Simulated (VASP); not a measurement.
# SnCl₂: screened Coulomb integrals of an active space by constrained RPA: how much room the molecule needs

SnCl₂, molecule in box, 3 atoms in the cell. PBE, constrained RPA for the effective Coulomb interaction; PAW potentials Cl_GW, Sn_d_GW (PBE set).

| Room added around the molecule (Å) | Empty bands asked for | Screened Coulomb integral, mean over all pairs of target states (eV) | Bare Coulomb integral, mean over all pairs (eV) | Screened exchange between different states, mean (eV) | Bare exchange between different states, mean (eV) |
|---|---|---|---|---|---|
| 5 | 103 | 5.70 | 7.93 | 0.32 | 0.56 |
| 7 | 220 | 6.09 | 7.54 | 0.32 | 0.58 |
| 9 | 402 | 6.20 | 7.38 | 0.32 | 0.58 |
| 11 | 664 | 6.23 | 7.30 | 0.32 | 0.58 |

## Input of the first row

INCAR.step1:
```
SYSTEM = SnCl2
ENCUT = 350
PREC = Accurate
ISMEAR = -1
SIGMA = 0.02
LASPH = .TRUE.
EDIFF = 1E-7
GGA = PE
ALGO = Normal
NELM = 150
LWAVE = .TRUE.
LCHARG = .FALSE.
```

INCAR.step2, as INCAR.step1 but for:
```
- NELM = 150
+ NELM = 40
+ NELMIN = 12
+ NBANDS = 117
+ LOPTICS = .TRUE.
```

INCAR.step3:
```
SYSTEM = SnCl2
ENCUT = 350
PREC = Accurate
ISMEAR = -1
SIGMA = 0.02
LASPH = .TRUE.
GGA = PE
ALGO = CRPA
NBANDS = 120
ENCUTGW = 80
PRECFOCK = Fast
LOCALIZED_BASIS = BLOCH
LWAVE = .FALSE.
LCHARG = .FALSE.
NCRPA_BANDS = 14 15
NTARGET_STATES = 14 15
```

KPOINTS:
```
k-points
0
Gamma
  1 1 1
```

POSCAR:
```
SnCl2
1.0
    6.9500000000      0.0000000000      0.0000000000
    0.0000000000      8.0300000000      0.0000000000
    0.0000000000      0.0000000000      6.1500000000
Cl Sn
2 1
Direct
    0.6403669100      0.6883686200      0.5933821100
    0.4213165500      0.3116313800      0.4066178900
    0.3596330900      0.6009713600      0.4092195000
```

Commands (each step's output is kept before the next begins):
```
cat potpaw_PBE.64/Cl_GW/POTCAR potpaw_PBE.64/Sn_d_GW/POTCAR > POTCAR
cp INCAR.step1 INCAR
mpirun -np 8 vasp_std > vasp.out
cp INCAR.step2 INCAR
mpirun -np 8 vasp_std > vasp.out
cp INCAR.step3 INCAR
mpirun -np 8 vasp_std > vasp.out
```

VASP 6.6.1 took 14 s on 8 cores (Intel Xeon 6975P-C (Granite Rapids)), a shared host.
